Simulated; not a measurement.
Theory: DFT PBE, scalar-relativistic, plane waves, PAW. All cells share a 420 eV cutoff and Γ-centred k meshes spaced at most about 0.3 Å⁻¹ (about 0.25 or finer for metals, 2π included). No spin polarisation.

Each guess is relaxed in cell and atoms at zero pressure, on a coarse mesh first where it starts far from rest and then on a converged one. The steps can't lower the symmetry of the start, but it can rise. Energies are static (0 K, no zero-point motion).

Two unrelaxed guesses for ZnB4:

Guess 1.

```yaml
crystal:
  lattice:
    - [3.61912, 0.00000, 0.00000]
    - [0.00000, 3.61912, 0.00000]
    - [0.00000, 0.00000, 3.61912]
  atoms:
    - { symbol: Zn, position: [0.00000, 0.00000, 0.00000] }
    - { symbol: B, position: [0.50000, 0.50000, 0.50000] }
    - { symbol: B, position: [0.50000, 0.00000, 0.00000] }
    - { symbol: B, position: [0.00000, 0.50000, 0.00000] }
    - { symbol: B, position: [0.00000, 0.00000, 0.50000] }
```

Guess 2.

```yaml
crystal:
  lattice:
    - [-2.35146, 2.35146, 2.35146]
    - [2.35146, -2.35146, 2.35146]
    - [2.35146, 2.35146, -2.35146]
  atoms:
    - { symbol: Zn, position: [0.00000, 0.00000, 0.00000] }
    - { symbol: B, position: [0.00000, 0.63058, 0.00000] }
    - { symbol: B, position: [0.36942, 0.36942, 0.36942] }
    - { symbol: B, position: [0.00000, 0.00000, 0.63058] }
    - { symbol: B, position: [0.63058, 0.00000, 0.00000] }
```

Problem. Where do they end, and which end is lower?

Solution. Guess 2 ends lower, by 0.84 eV/atom. Guess 1: Pm-3m at 9.5 Å³/atom → Pm-3m at 12.5 Å³/atom; Guess 2: I-43m at 10.4 Å³/atom → Im-3m at 9.5 Å³/atom. Counting B atoms around Zn (those within 1.25 times the shortest such distance or 1.15 times the sum of covalent radii), the end of guess 1 has Zn 6 and the end of guess 2 has Zn 8. End of guess 1. Conventional cell: a = 3.964 Å. Zn has 6 B at 1.98 Å; B on a site of symmetry m-3m is surrounded by 12 B at 2.80 Å (long contacts); B on a site of symmetry 4/mmm has 2 Zn at 1.98 Å and 12 B at 2.80 Å. End of guess 2. Conventional cell: a = 4.567 Å. Zn has 8 B at 1.98 Å; B is surrounded by 2 Zn at 1.98 Å and 6 B at 2.28 Å.

Ends held by symmetry can be saddle points. Neither end is the lowest form computed: that has space group C2/m (No. 12) and lies 1.38 eV/atom below the better end. Even the lowest of the cells shown lies +1.81 eV/atom against the elements. Some structure types and database cells were kept out of the candidates from the start, so a known form may be missing.
